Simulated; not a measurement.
The calculation used DFT PBE, scalar-relativistic, plane waves, PAW. All cells share a 420 eV cutoff and Γ-centred k meshes spaced at most about 0.3 Å⁻¹ (about 0.25 or finer for metals, 2π included). No spin polarisation.

All energies are static (0 K, no zero-point motion).

Two relaxed structures of Zn5Ge2O:

A.

```xyz
8
Lattice="5.6178 0.0000 0.0000 0.0000 5.6178 0.0000 0.0000 0.0000 4.1720" Properties=species:S:1:pos:R:3 pbc="T T T"
Zn    4.0740    4.0740    0.0000
Zn    1.5438    4.0740    0.0000
Zn    4.0740    1.5438    0.0000
Zn    0.0000    0.0000    2.0860
Zn    1.5438    1.5438    0.0000
Ge    2.8089    0.0000    2.0860
Ge    0.0000    2.8089    2.0860
O     0.0000    0.0000    0.0000
```

B.

```xyz
8
Lattice="4.3678 -3.3591 0.0000 4.3678 3.3591 0.0000 -1.5098 0.0000 4.9238" Properties=species:S:1:pos:R:3 pbc="T T T"
Zn    3.6129   -1.9240    2.4619
Zn    4.3678    0.6001    0.0000
Zn    3.6129    1.8164    2.4619
Zn    1.6229    1.0792    0.6060
Zn    5.6028    1.0792    4.3178
Ge    5.7512   -1.2566    3.4461
Ge    1.4746   -1.2566    1.4777
O     4.3678   -1.3402    0.0000
```

Question: Which is lower in energy, and by how much?

Answer: B is lower, by 75 meV/atom. A has space group P4/mmm (No. 123), 16.5 Å³/atom and no gap on its mesh; B has space group C2 (No. 5), 18.1 Å³/atom and no gap. Counting Ge or Zn atoms around O (for each partner element, those within 1.25 times its shortest distance or 1.15 times the sum of covalent radii, where it is the nearest in units of that sum or under 1.3), A has O 6 and B has O 3. The lower one is the more open, so pressure narrows the difference. Both come from invented guesses. The lowest form computed isn't among them: it has space group P-3m1 (No. 164), 15.4 Å³/atom and lies 21 meV/atom below the best shown.

Cells relaxed within their symmetry can be saddle points. Some types were kept out of the candidates beforehand, so the set may lack a known form.
